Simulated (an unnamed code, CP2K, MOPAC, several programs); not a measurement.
Energy against volume for an ordered 4-atom cell of Sr2SO on the rocksalt lattice (P4/mmm), at fixed shape and fractional coordinates, computed by several methods (PBE and r2SCAN, where shown, with plane waves in the unnamed code); the cell shown is that of r2SCAN. With free coordinates or axes held, a curve is too stiff, and on another method's shape its minimum isn't the method's own volume. The symmetry is P4/mmm (No. 123, tetragonal); conventional cell a = 4.021 Å, c = 5.692 Å, 23.01 Å³ an atom. O is surrounded by 6 Sr at 2.84–2.85 Å; Sr is surrounded by 4 S at 2.84 Å and 2 O at 2.85 Å; S is surrounded by 6 Sr at 2.84–2.85 Å; Sr is surrounded by 4 O at 2.84 Å and 2 S at 2.85 Å. The cell comes from a prototype generator: it can be a known phase or a hypothetical one. Spin polarisation is off. Energies count from each curve's lowest point; fits are third-order Birch-Murnaghan.

```cif
data_structure
_symmetry_space_group_name_H-M 'P4/mmm'
_symmetry_Int_Tables_number 123
_cell_length_a 4.0209
_cell_length_b 4.0209
_cell_length_c 5.6919
_cell_angle_alpha 90.000
_cell_angle_beta 90.000
_cell_angle_gamma 90.000
_cell_volume 92.02
loop_
_atom_site_label
_atom_site_type_symbol
_atom_site_symmetry_multiplicity
_atom_site_Wyckoff_symbol
_atom_site_fract_x
_atom_site_fract_y
_atom_site_fract_z
_atom_site_occupancy
O1 O 1 a 0.00000 0.00000 0.00000 1
Sr1 Sr 1 b 0.00000 0.00000 0.50000 1
S1 S 1 d 0.50000 0.50000 0.50000 1
Sr2 Sr 1 c 0.50000 0.50000 0.00000 1
```

Q: PBE, on the shape of its own relaxed cell, gives
```tsv
V (Å³/atom)	E (meV/atom)
21.886	17.06
22.585	4.05
23.283	0.00
23.982	3.59
24.680	13.70
```
What equilibrium volume and bulk modulus follow?

A: V₀ = 23.29 Å³ an atom and B₀ = 58 GPa.

PM7 (MOPAC), on the shape of the cell shown, as a cluster of 72 atoms at the zone centre:
```csv
V (Å³/atom),E (meV/atom)
20.245,0.00
21.626,18.33
23.006,81.74
24.386,181.13
25.767,274.13
```
The lowest point is an end point, so the minimum isn't bracketed.

PBE/SZV (CP2K), on the shape of the cell shown:
```tsv
V (Å³/atom)	E (meV/atom)
20.245	425.16
21.626	245.17
23.006	124.17
24.386	46.12
25.767	0.00
```
This method gives a far smaller gap than DFT in a full basis, or none.
The lowest point is an end point, so the minimum isn't bracketed.

light PBE (260 eV, its own mesh), on the shape of the cell shown:
```csv
V (Å³/atom),E (meV/atom)
21.165,59.37
22.086,26.69
23.006,21.00
23.926,0.00
24.846,12.40
25.767,49.09
```
The points scatter about a smooth fit, as a low cutoff and a light mesh can make them, so no fit is quoted.

Q: r2SCAN, on the shape of its own relaxed cell, gives

| V (Å³/atom) | E (meV/atom) |
| --- | --- |
| 21.626 | 18.03 |
| 22.316 | 4.22 |
| 23.006 | 0.00 |
| 23.696 | 3.96 |
| 24.386 | 14.89 |

What equilibrium volume and bulk modulus follow?

A: V₀ = 23.00 Å³ an atom and B₀ = 63 GPa.

Spin-orbit coupling is left out.

Wall-clock times, where recorded: PBE single point in the unnamed code (11 runs, 4 atoms), 0.47 to 2.1 s each on 2 threads; r2SCAN single point in the unnamed code (5 runs, 4 atoms), 5.4 to 5.9 s each on 2 threads. They ran on Arm Neoverse V1. Each time covers all that its run computed. The hosts were shared with other jobs. The unnamed code was a development build.
